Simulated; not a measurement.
## Hf2Zr5B: a bulk modulus from differences

The cell was found from a proposed guess, not taken from experiment.

All numbers below come from an electronic-structure code, DFT PBE, scalar-relativistic, plane waves, PAW. Plane waves to 420 eV, a 12×12×1 mesh through Γ for the 16-atom cell and 0.10 eV Gaussian smearing; no spin polarisation.

```cif
data_structure
_symmetry_space_group_name_H-M 'P-3m1'
_symmetry_Int_Tables_number 164
_cell_length_a 3.2027
_cell_length_b 3.2027
_cell_length_c 37.2829
_cell_angle_alpha 90.000
_cell_angle_beta 90.000
_cell_angle_gamma 120.000
_cell_volume 331.18
loop_
_atom_site_label
_atom_site_type_symbol
_atom_site_symmetry_multiplicity
_atom_site_Wyckoff_symbol
_atom_site_fract_x
_atom_site_fract_y
_atom_site_fract_z
_atom_site_occupancy
Zr1 Zr 2 c 0.00000 0.00000 0.81530 1
Zr2 Zr 2 d 0.33333 0.66667 0.74518 1
Zr3 Zr 2 d 0.33333 0.66667 0.60513 1
Zr4 Zr 2 d 0.66667 0.33333 0.53540 1
Zr5 Zr 2 c 0.00000 0.00000 0.67479 1
Hf1 Hf 2 c 0.00000 0.00000 0.95430 1
Hf2 Hf 2 d 0.66667 0.33333 0.11662 1
B1 B 2 d 0.33333 0.66667 0.00020 1
```

The cell was set to several volumes, with shape and atoms relaxed at each where symmetry leaves them free. Pressure is positive in compression, and energies count from the lowest row. No row has a gap on its mesh.

```tsv
row	V (Å³/atom)	P (GPa)	ΔE (meV/atom)
1	18.215	16.63	117.4
2	18.836	?	?
3	19.457	7.22	26.7
4	20.078	3.37	6.3
5	20.699	-0.02	0.0
6	21.320	-3.00	6.0
7	21.941	-5.60	22.7
8	22.769	-8.55	59.5
```

Problem. Find B = −V·ΔP/ΔV from rows 4 and 6 and from rows 1 and 3, and from the two its slope B′ and its value B0 at zero pressure.

Solution. Rows 4 and 6 give −(20.078 + 21.320)/2 × (-3.00 − (3.37))/(21.320 − 20.078) = 106.2 GPa at a mean pressure of 0.19 GPa. Rows 1 and 3 give −(18.215 + 19.457)/2 × (7.22 − (16.63))/(19.457 − 18.215) = 142.7 GPa at a mean pressure of 11.92 GPa. So B′ = (142.7 − 106.2)/(11.92 − (0.19)) = 3.11 and B0 = 106.2 − 3.11 × (0.19) = 105.6 GPa. A third-order Birch–Murnaghan fit to all the energies gives B0 = 105.5 GPa and B′ = 3.3.

Problem. Estimate the pressure and energy of row 2.

Solution. From row 5, V0 = 20.699 × (1 + (-0.02)/105.6) = 20.695 Å³/atom. Murnaghan's form P = (B0/B′)·[(V0/V)^B′ − 1] gives (105.6/3.11) × [(20.695/18.836)^3.11 − 1] = 11.55 GPa; the computed pressure is 11.62 GPa, so the estimate is off by -0.07 GPa. The work of compression from row 3, with the mean of the two pressures, gives ΔE = 26.7 + (11.55 + 7.22)/2 × (19.457 − 18.836)/160.2 × 1000 = 63.1 meV/atom (1 eV/Å³ = 160.2 GPa); the computed value is 63.0 meV/atom.

These runs have no spin–orbit coupling, which can matter for Hf. All volumes keep the k mesh of the relaxed cell. A later test with randomly moved atoms came back to the same energy, though modes that don't fit the test's cell weren't probed.

Wall-clock times with 16 atoms in the input, where recorded: PBE cell relaxation (2 runs), 56 s to 2.2 min each; PBE fixed-volume relaxation (7 runs), 1.9 to 3.1 min each. They ran on one thread of Intel Xeon 6975P-C (Granite Rapids). Launch command: `dft run input.yaml --threads 1 --pin off --max-ram 2560MiB --backend cpu --events-out ev --progress --plain --runs-dir out`. This isn't a like-for-like benchmark. The hosts were shared with other jobs. The program was a development build.
